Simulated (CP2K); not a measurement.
Crystal: GaF.

```
Ga F
1.0
     2.88766    0.00000    0.00000
     0.00000    2.88766    0.00000
     0.00000    0.00000    3.91613
Ga F
1 1
Direct
  0.00000 0.00000 0.00000
  0.50000 0.50000 0.50000
```

The cell was built by a generator and needn't be a form met in nature.

Base run:

| Property | Result |
| --- | --- |
| Program | CP2K 2026.2 |
| Functional | SCAN |
| Potentials or basis | POTENTIAL_UZH Ga GTH-PBE-q13, F GTH-PBE-q7; TZVP-MOLOPT-PBE-GTH basis |
| Density cutoff | 14966 eV |
| k mesh | 9 × 9 × 7 |
| Occupations | fermi-dirac, width 0.05 eV |
| Spin | no spin polarisation |

Its results: band gap on the k mesh 0.49 eV, indirect (least direct gap 1.68 eV); pressure -6.1 GPa.

The run is repeated on the same cell with these changes: functional from SCAN to WC. What comes out?

Band gap on the k mesh 0.33 eV, indirect (least direct gap 1.54 eV); pressure -7.0 GPa.

SCAN gives the wider gap, since meta-GGAs in the generalised Kohn-Sham scheme recover part of the derivative discontinuity.

Caveats: the potentials were made for another functional, which shifts forces and pressure; an odd mesh through Γ misses points on the zone boundary, where band edges often lie; the basis of atomic orbitals isn't converged, which shifts pressures, moduli and gaps.

Not every run made on this cell is shown here.

Wall time of the runs with 2 atoms in the input: WC single point, 60 s; SCAN single point, 2 min. They ran on one thread of Arm Neoverse V2. Launch command: `OMP_NUM_THREADS=1 cp2k.psmp -i gaf_scf.inp -o gaf_scf.out`. This isn't a like-for-like benchmark. The hosts were shared with other jobs.
